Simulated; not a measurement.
MgCdTe2 as one 4-atom ordering (R3m) on the zincblende lattice: a relaxation of cell and atoms (PBE). The starting cell was estimated from covalent radii.

```yaml
crystal:
  lattice:
    - [2.2461820941, 1.2968338367, 7.336]
    - [-2.2461820941, 1.2968338367, 7.336]
    - [0.0, -2.5936676734, 7.336]
  atoms:
    - { symbol: Mg, position: [1.0, 0.0, 0.0] }
    - { symbol: Cd, position: [0.5, 0.5, 0.5] }
    - { symbol: Te, position: [0.375, 0.375, 0.375] }
    - { symbol: Te, position: [0.875, 0.875, 0.875] }
kpoints:
  mp_grid: { grid: [6, 6, 6] }
hamiltonian:
  xc: pbe
scf:
  occupations: { method: fermi_dirac, width: 0.02 }
relax:
  f_tol: 0.005
  cell: {}
```

The trajectory has 6 recorded frames, each with positions in Å and forces in eV/Å. Some frames, the last among them, repeat a geometry solved again on a basis re-selected at its cell; pressure is positive in compression.

Step 1: energy 0.0 meV/atom from step 1, largest force component 0.357 eV/Å, pressure +4.33 GPa
```xyz
4
Lattice="2.2462 1.2968 7.3360 -2.2462 1.2968 7.3360 0.0000 -2.5937 7.3360" Properties=species:S:1:pos:R:3:forces:R:3 pbc="T T T"
Mg    2.2462    1.2968    7.3360    0.0000    0.0000    0.0389
Cd    0.0000    0.0000   11.0040    0.0000    0.0000   -0.0159
Te    0.0000    0.0000    8.2530    0.0000    0.0000   -0.3570
Te    0.0000    0.0000   19.2570    0.0000    0.0000    0.3340
```

Step 2: energy -26.6 meV/atom from step 1, largest force component 0.492 eV/Å, pressure -1.39 GPa
```xyz
4
Lattice="2.3557 1.3601 7.6815 -2.3557 1.3601 7.6815 0.0000 -2.7201 7.6815" Properties=species:S:1:pos:R:3:forces:R:3 pbc="T T T"
Mg    2.3557    1.3601    7.7178    0.0000    0.0000    0.0145
Cd    0.0000    0.0000   11.4920    0.0000    0.0000    0.0454
Te    0.0000    0.0000    8.5248    0.0000    0.0000    0.4318
Te    0.0000    0.0000   20.2748    0.0000    0.0000   -0.4917
```

**Question.** Estimate where the relaxation ends.

**Answer.**
Step 3: energy -41.8 meV/atom from step 1, largest force component 0.074 eV/Å, pressure -0.50 GPa
```xyz
4
Lattice="2.3370 1.3492 7.5925 -2.3370 1.3492 7.5925 0.0000 -2.6985 7.5925" Properties=species:S:1:pos:R:3:forces:R:3 pbc="T T T"
Mg    2.3370    1.3492    7.6012    0.0000    0.0000    0.0364
Cd    0.0000    0.0000   11.3911    0.0000    0.0000   -0.0495
Te    0.0000    0.0000    8.5134    0.0000    0.0000   -0.0609
Te    0.0000    0.0000   19.9474    0.0000    0.0000    0.0740
```

Step 4: energy -43.1 meV/atom from step 1, largest force component 0.011 eV/Å, pressure +0.02 GPa
```xyz
4
Lattice="2.3239 1.3417 7.5562 -2.3239 1.3417 7.5562 0.0000 -2.6834 7.5562" Properties=species:S:1:pos:R:3:forces:R:3 pbc="T T T"
Mg    2.3239    1.3417    7.5753    0.0000    0.0000   -0.0013
Cd    0.0000    0.0000   11.3254    0.0000    0.0000   -0.0101
Te    0.0000    0.0000    8.4602    0.0000    0.0000    0.0001
Te    0.0000    0.0000   19.8656    0.0000    0.0000    0.0112
```

Step 5: energy -43.1 meV/atom from step 1, largest force component 0.003 eV/Å, pressure 0.00 GPa
```xyz
4
Lattice="2.3238 1.3417 7.5596 -2.3238 1.3417 7.5596 0.0000 -2.6833 7.5596" Properties=species:S:1:pos:R:3:forces:R:3 pbc="T T T"
Mg    2.3238    1.3417    7.5788    0.0000    0.0000   -0.0015
Cd    0.0000    0.0000   11.3288    0.0000    0.0000   -0.0028
Te    0.0000    0.0000    8.4637    0.0000    0.0000    0.0028
Te    0.0000    0.0000   19.8764    0.0000    0.0000    0.0015
```

Step 6: energy -43.6 meV/atom from step 1, largest force component 0.003 eV/Å, pressure -0.01 GPa
```xyz
4
Lattice="2.3238 1.3417 7.5596 -2.3238 1.3417 7.5596 0.0000 -2.6833 7.5596" Properties=species:S:1:pos:R:3:forces:R:3 pbc="T T T"
Mg    2.3238    1.3417    7.5788    0.0000    0.0000   -0.0015
Cd    0.0000    0.0000   11.3288    0.0000    0.0000   -0.0028
Te    0.0000    0.0000    8.4637    0.0000    0.0000    0.0029
Te    0.0000    0.0000   19.8764    0.0000    0.0000    0.0015
```

In 5 steps the volume changed by +10.3 %; between the first SCF and the last, each on a basis chosen for its cell, the energy fell by 43.6 meV an atom. Final cell: it is trigonal, R3m (No. 160); a = 4.648 Å, c = 22.679 Å in the conventional setting, 35.35 Å³ an atom. Mg has 4 Te at 2.82–2.83 Å; Cd has 4 Te at 2.86–2.87 Å; Te has 3 Mg at 2.83 Å and 1 Cd at 2.87 Å; Te has 1 Mg at 2.82 Å and 3 Cd at 2.86 Å.

Run as `dft run input.yaml --threads 2 --pin off --max-ram 2211MiB --backend cpu --events-out ev --progress --plain --runs-dir out`.

**Question.** It ran on 2 threads of Arm Neoverse V1, with other jobs on the host. About how long did it take, and how much host memory at the peak?

**Answer.** About 41 s, with a peak of 0.45 GiB.

No spin polarisation. The prototype was imposed, so other structures may be more stable.
